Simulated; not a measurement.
## Trial structures of Sn3W: starts and ends

The calculation used DFT PBE, scalar-relativistic, plane waves, PAW. All cells share a 420 eV cutoff and Γ-centred k meshes spaced at most about 0.3 Å⁻¹ (about 0.25 or finer for metals, 2π included). No spin polarisation in the final relaxations.

Each guess was relaxed in cell and atoms at zero pressure, within the symmetry of its start. All energies are static (0 K, no zero-point motion). Coordination counts all near atoms (those within 1.25 times the shortest distance at each site; a plus sign parts nearer from farther groups).

| guess | made from | start group | V start (Å³/atom) | end group | V end (Å³/atom) | coordination at the end | gap on mesh (eV) | E over the lowest end (meV/atom) |
| --- | --- | --- | --- | --- | --- | --- | --- | --- |
| 1 | random cell | Fm-3m | 30.5 | Fm-3m (BiF3 (D0_3)) | 22.4 | Sn 8+6, W 8+6 | 0 | 424 |
| 2 | Nb3Pt type | Pm-3n | 26.8 | Pm-3n (A15) | 21.6 | Sn 2+12, W 12 | 0 | 212 |
| 3 | Ga3Bi type | Pm-3m | 27.2 | ? | ? | ? | ? | ? |
| 4 | SnPd3 type | P4/mmm | 21.5 | P4/mmm | 22.1 | Sn 8+6, W 8+6 | 0 | 363 |
| 5 | IrF3 type | R-3c | 25.2 | Pm-3m (ReO3) | 36.8 | Sn 2, W 6 | 0.44 | 0 |

Guess 3 as it starts:

```cif
data_structure
_symmetry_space_group_name_H-M 'Pm-3m'
_symmetry_Int_Tables_number 221
_cell_length_a 4.7757
_cell_length_b 4.7757
_cell_length_c 4.7757
_cell_angle_alpha 90.000
_cell_angle_beta 90.000
_cell_angle_gamma 90.000
_cell_volume 108.92
loop_
_atom_site_label
_atom_site_type_symbol
_atom_site_symmetry_multiplicity
_atom_site_Wyckoff_symbol
_atom_site_fract_x
_atom_site_fract_y
_atom_site_fract_z
_atom_site_occupancy
Sn1 Sn 3 c 0.00000 0.50000 0.50000 1
W1 W 1 a 0.00000 0.00000 0.00000 1
```

Q: Predict the end of this guess and its energy over the lowest end.

A: It ends in the Cu3Au (L1_2) type, space group Pm-3m (No. 221), with a = 4.468 Å, 22.3 Å³/atom and no gap. It lies 0.46 eV/atom over the lowest end, above guess 1 and so the highest of the set. Counting all near atoms, this end has Sn 12, W 12 and the lowest (guess 5) has Sn 2, W 6.

```
Sn W
1.0
     4.46836    0.00000    0.00000
     0.00000    4.46836    0.00000
     0.00000    0.00000    4.46836
Sn W
3 1
Direct
  0.00000 0.50000 0.50000
  0.50000 0.00000 0.50000
  0.50000 0.50000 0.00000
  0.00000 0.00000 0.00000
```

The zero of energy is the elements' standard structures at the same level; no fitted shifts are applied. The references include grey tin.

Q: Is the lowest end bound against the elements?

A: No: its formation energy is +0.415 eV/atom. The separate elements lie lower, so it is unstable against them.

Spin–orbit coupling, which can matter for W, is left out. Kohn–Sham gaps at this level usually fall short of measured ones. Cells relaxed within their symmetry can be saddle points. A lower structure may well exist outside this small set. Some structure types and database cells were kept out of the candidates from the start, so a known form may be missing.

Cost: 5 of the runs behind this (PBE cell relaxation; inputs of 4 to 8 atoms) took 43 s to 8.1 min of wall time each (median 91 s), on one thread of Intel Xeon at 2.5 GHz (Skylake/Cascade Lake). Launch command: `dft run input.yaml --threads 1 --pin off --max-ram 2560MiB --backend cpu --events-out ev --progress --plain --runs-dir out`. The hosts were shared, so the times are rough. The program was a development build.
